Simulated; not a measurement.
# AlCl: the effect of strain

AlCl:

```
CELL_PARAMETERS angstrom
0.00000 2.84863 2.73469
2.84863 0.00000 2.73469
2.84863 2.84863 0.00000
ATOMIC_POSITIONS crystal
Al 0.50000 0.50000 0.50000
Cl 0.00000 0.00000 0.00000
```

The cell was built by a generator and needn't be a form met in nature.

The cell isn't the ideal one: strained by -4 %.

Alike in all runs:

- Program: an electronic-structure code
- Task: relaxation of the atoms
- Functional: PBE
- Potentials or basis: built-in PAW
- Cutoff: 420 eV (not typed: the program's choice for these potentials)
- k mesh: 8 × 8 × 8
- Occupations: fermi-dirac, width 0.05 eV
- Spin: no spin polarisation

Each run relaxes the cell or the atoms first.

One run gave: gap on the mesh 0.68 eV; pressure 7.6 GPa. Which strain did it use?
A. -0.02
B. -0.04
C. -0.01

B.

```csv
strain,gap on the mesh (eV),pressure (GPa)
-0.04,0.68,7.6
-0.02,0.67,6.6
-0.01,0.60,6.1
```

Caveats: the relaxation stopped at its first step, so nothing moved; the thresholds are loose for stress.

A k mesh can miss the band edges.

Timing: 3 timed runs behind this (PBE relaxation; inputs of 2 atoms) needed 1.6 to 1.9 s of wall time each, on 2 threads of Arm Neoverse N1. Launch command: `dft run input.yaml --threads 2 --pin off --max-ram 5632MiB --backend cpu --events-out ev --progress --plain --runs-dir out`. The hosts were shared, and the program was a development build.
